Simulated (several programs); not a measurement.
# What each method gives for WSe₂ (2H monolayer)

WSe₂ as a 2H monolayer, relaxed with r2SCAN in the unnamed code, was computed with several methods. In-plane lattice: a = 3.314 Å, b = 3.314 Å, γ = 120.0°; thickness between the outer nuclei 3.32 Å. W has 6 Se at 2.53 Å; Se has 3 W at 2.53 Å. Spin-unpolarised throughout; all numbers are computed.

```yaml
crystal:
  lattice:
    - [3.31442, 0.00000, 0.00000]
    - [-1.65721, 2.87037, 0.00000]
    - [0.00000, 0.00000, 31.23778]
  atoms:
    - { symbol: W, position: [0.33333, 0.66667, 0.28811] }
    - { symbol: Se, position: [0.66667, 0.33333, 0.34128] }
    - { symbol: Se, position: [0.66667, 0.33333, 0.23494] }
```
Periodic in the plane only; c spans the vacuum.

Gaps and times are for a single point on this cell. Times are rough, from shared hosts (AMD EPYC 7R13 Processor; Intel Xeon Platinum 8175M CPU @ 2.50GHz; Intel Xeon Platinum 8488C), and each method has its own mesh and cell size. PM6 (MOPAC), PM7 (MOPAC), GFN1-xTB (tblite), GFN2-xTB (tblite) treat a cluster of cells at its zone centre, which samples few k points: where these miss a band edge, the gap comes out too large for that reason alone. Gaps from k meshes are read at a limited set of points (mesh, symmetry points, PBE's band edges), so each method's own least gap may be somewhat smaller. xTB and the PM methods were fitted mostly to molecules, and can miss a solid's gap by electronvolts. Minimal bases can be far off for gaps. Times of the plane-wave ladder aren't listed, since it ran on unlike processors and cards. GLLB-SC's gap includes the derivative discontinuity. d marks a direct gap, i an indirect one (no mark: not told apart), a dash a value that wasn't computed or didn't pass its checks.

```
                              method              kind  gap (eV)  atoms computed  processor time
                   GFN1-xTB (tblite)     tight binding      1.95         cluster               –
                   GFN2-xTB (tblite)     tight binding      1.13         cluster               –
light PBE (260 eV and a coarse mesh)  light plane-wave    1.53 d               3           4.9 s
                         PM6 (MOPAC)    semi-empirical      3.40         cluster               –
                                 LDA         semilocal    1.52 d               3               –
                                 PBE         semilocal    1.53 d               3               –
              PBE/single zeta (GPAW)       small basis    1.54 i               3               –
                              r2SCAN         semilocal    1.64 d               3               –
                         PM7 (MOPAC)    semi-empirical      5.03         cluster               –
                                PBE0            hybrid    2.64 d               3               –
                      GLLB-SC (GPAW)   model potential      2.06               3               –
                             r2SCAN0            hybrid    2.70 d               3               –
                        Hartree-Fock    exact exchange    5.89 d               3               –
                           HSE06+SOC            hybrid    1.65 d               3               –
                             PBE+SOC         semilocal    1.25 d               3               –
                               HSE06            hybrid    1.99 d               3               –
```

Against HSE06 (1.99 eV) and with closed or daggered gaps left aside, the nearest gap at the points sampled is that of GFN1-xTB (tblite) (-0.04 eV) and the farthest that of Hartree-Fock (+3.90 eV). HSE06 is only a yardstick of convenience, and nearness to it can be luck.

Only the rows marked +SOC include spin-orbit coupling.
